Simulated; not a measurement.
These are results of an electronic-structure code, DFT PBE, scalar-relativistic, plane waves, PAW, not measurements. Settings: cutoff 420 eV, Γ-centred meshes spaced at most about 0.3 Å⁻¹, and about 0.25 Å⁻¹ or finer for metals (2π included), Gaussian smearing. Collinear spin in cells that started with moments and kept them past the coarse steps, no spin elsewhere.

These are static total energies at zero pressure. All come from trial cells, and lower structures may exist.

**Question.** Order these relaxed structures of MoBr3 by energy, lowest first, with the energy over the lowest of them.
A.

```
CELL_PARAMETERS angstrom
-3.03759 3.03759 3.03759
3.03759 -3.03759 3.03759
3.03759 3.03759 -3.03759
ATOMIC_POSITIONS crystal
Mo 0.00000 0.00000 0.00000
Br 0.00000 0.50000 0.50000
Br 0.50000 0.00000 0.50000
Br 0.50000 0.50000 0.00000
```

B.

```
CELL_PARAMETERS angstrom
6.02098 0.00000 0.00000
-3.01049 5.21432 0.00000
0.00000 0.00000 6.01677
ATOMIC_POSITIONS crystal
Mo 0.00000 0.00000 0.50000
Br 0.50000 0.00000 0.50000
Br 0.00000 0.50000 0.50000
Br 0.50000 0.50000 0.50000
```

C.

```
CELL_PARAMETERS angstrom
0.00000 3.58161 3.58161
3.58161 0.00000 3.58161
3.58161 3.58161 0.00000
ATOMIC_POSITIONS crystal
Mo 0.50000 0.50000 0.50000
Br 0.75000 0.75000 0.75000
Br 0.25000 0.25000 0.25000
Br 0.00000 0.00000 0.00000
```

**Answer.** C (0 meV/atom), A (99 meV/atom), B (166 meV/atom). Forms: C BiF3 (D0_3) type, Fm-3m, moments up to 3.0 μB; A Im-3m, moments up to 3.5 μB; B P6/mmm, moments up to 3.5 μB. Counting Br atoms around Mo (those within 1.25 times the shortest such distance or 1.15 times the sum of covalent radii, 1.27 where that leaves under three; a plus sign parts nearer from farther groups): C has Mo 8+6; A has Mo 6; B has Mo 6. Even the lowest lies +0.63 eV/atom against the elements.

No dispersion correction is applied, so the spacing and binding between layers, chains or molecules are poorly described (P6/mmm), and this can change margins and order among such cells. Another magnetic order may lie lower. Cells relaxed within their symmetry can be saddle points. The part of the Crystallography Open Database at hand lists MoBr3 in space group No. 59, which no cell shown has. Some structure types and database cells were kept out of the candidates from the start, so a known form may be missing.

Cost: 3 of the runs behind this (PBE cell relaxation; inputs of 4 atoms) took 2.2 to 6.1 min of wall time each, on one thread of Intel Xeon at 2.5 GHz (Skylake/Cascade Lake). Launch command: `dft run input.yaml --threads 1 --pin off --max-ram 2560MiB --backend cpu --events-out ev --progress --plain --runs-dir out`. The hosts were shared with other jobs. The program was a development build.
